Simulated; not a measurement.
Migration barriers of anion vacancies in zincblende crystals

Calculated with an electronic-structure code (density functional theory, PAW, plane waves); no spin–orbit coupling unless a column names it. Nudged elastic band with a climbing image, PBEsol, fixed supercells of 63 atoms, the single k point (¼, ¼, ¼) without its symmetry partners, no charge corrections. The last column is HSE06 on the PBEsol first end and highest image.

```tsv
crystal	atom that jumps	cell charge	moment (μB)	jump of the moving atom (Å)	barrier forward (eV)	barrier back (eV)	HSE06 forward (eV)
AlP	P	0	1.0	3.66	?	?	?
AlP	P	+3	0 (no spin)	3.93	2.05	2.05	2.40
BP	P	+3	0 (no spin)	3.14	3.41	3.41	–
BeS	S	0	0 (no spin)	3.31	3.26	3.26	3.58
CdS	S	0	0 (no spin)	3.89	1.91	1.91	2.48
GaP	P	0	1.0	3.70	2.28	2.28	–
MgS	S	+2	0 (no spin)	4.06	1.16	1.16	1.33
ZnO	O	+2	0 (no spin)	3.23	1.28	1.28	1.40
ZnS	S	+2	0 (no spin)	3.84	1.73	1.73	1.70
ZnSe	Se	+2	0 (no spin)	4.04	1.64	1.64	1.64
```

Question: Estimate the barrier for the jump of P in AlP (anion vacancy, charge 0).

Answer: The run gave 2.16 eV forward and 2.17 eV back, HSE06 2.48 eV forward.

Question: With an assumed attempt frequency of 10¹³ per second, and taking the larger of each row's two barriers, how often does the easiest jump occur at 300 K and at 1000 K?

Answer: S in MgS (q = +2), 1.16 eV: 10¹³·exp(−1.16/0.02585) ≈ 3e-07 and 10¹³·exp(−1.16/0.08617) ≈ 1e+07 per second.

Each band follows one chosen jump, which needn't be the easiest path. The one k point singles out an axis, so ends can be distorted along it. These are migration barriers alone; diffusion also needs the defect to form.

In two comparisons at equal charge, the barrier is higher where the lattice holds the anion more tightly, but this is not a general rule: among the +2 vacancies, ZnO binds its anion more strongly than ZnS or ZnSe and yet has a lower barrier. For P at +3, BP (3.41 eV) lies far above AlP (2.05 eV), and for neutral S vacancies BeS (3.26 eV) lies far above CdS (1.91 eV). Short, strong bonds to small cations make it costly to break the anion's bonds and push it between its neighbours. Jump length alone is no guide either: ZnO combines a short jump with a lower barrier than ZnS or ZnSe, probably because the compact oxide ion squeezes past the cations more easily. The low barrier in MgS compared with ZnS suggests that more ionic, less directional bonding also helps.

In AlP, removing three electrons from the vacancy changes the barrier only slightly, so the cost there seems to lie mainly in the host bonds. HSE06 raises most barriers but not those of ZnS and ZnSe, and it removes the PBEsol gap between CdS and neutral AlP, so close rankings are not secure. With one charge state per crystal elsewhere, the weak charge dependence in AlP cannot be generalised.

Time and hardware: 10 timed runs behind this (PBEsol path search; inputs of 63 atoms) took 19 s to 2.8 min of wall time each (median 36 s), on one NVIDIA GB200 or GB300 GPU, with 8 threads of Arm Neoverse V2. Launch command of the longest: `dft run in.yaml --threads 8 --pin off --max-ram 118750MiB --runs-dir r --events-out ev --progress --plain --backend cuda --devices 0,`. The machines were shared, so the times are rough. The program was a development build.
